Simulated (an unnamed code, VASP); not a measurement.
SiS2: VASP beside the unnamed code

```
Si S
1.0
     3.28114    0.00000    0.00000
    -1.64057    2.84155    0.00000
     0.00000    0.00000    5.89254
Si S
1 2
Cartesian
  0.0000 0.0000 0.0000
  0.0000 1.8944 1.3134
  1.6406 0.9472 4.5792
```

The cell was built by a generator and needn't be a form met in nature.

Alike in both runs: task single point; functional PBE; k mesh 6 × 6 × 4; no spin polarisation.

|  | VASP | unnamed code |
| --- | --- | --- |
| version | VASP 6.6.1 | unnamed code |
| potentials or method | VASP PAW PBE potentials, release 64 (Si, S) | plane waves, PAW |
| plane-wave cutoff (eV) | 520 | 420 |
| occupations | gaussian, width 0.01 eV | fixed |
| valence electrons in the cell | 16 | 16 |

|  | VASP | unnamed code | unnamed code less VASP |
| --- | --- | --- | --- |
| gap on the k mesh at the Fermi level (eV) | 1.39 | 1.39 | +0.002 |
| pressure (GPa) | 2.3 | 2.6 | +0.24 |
| largest component of the traceless stress (GPa) | 0.41 | 0.37 | -0.035 |
| rms of the force components (eV/Å) | 0.048 | 0.058 | +0.0103 |

Atom by atom the forces differ by 0.010 eV/Å (rms over components).

Caveats: this functional lacks dispersion, which binds the layers, so the pressure and a relaxed spacing across them are unreliable. A k mesh can miss the band edges. As with any semilocal functional, this PBE gap is likely too small.

How long it took:

|  | VASP | unnamed code |
| --- | --- | --- |
| wall time | not given | 1.1 s |
| run on | 1 core | 4 threads |
| processor | AMD EPYC 9R45 (Zen 5) | Arm Neoverse N1 |
| launch command | `mpirun -np 1 vasp_std > vasp.out` | `dft run input.yaml --threads 4 --pin off --max-ram 3686MiB --backend cpu --events-out ev --progress --plain --runs-dir out` |

Each time is that of a single run on a shared host, so it is rough. A time includes anything else that the run computed. The unnamed code was a development build. These times show the scale of the cost.
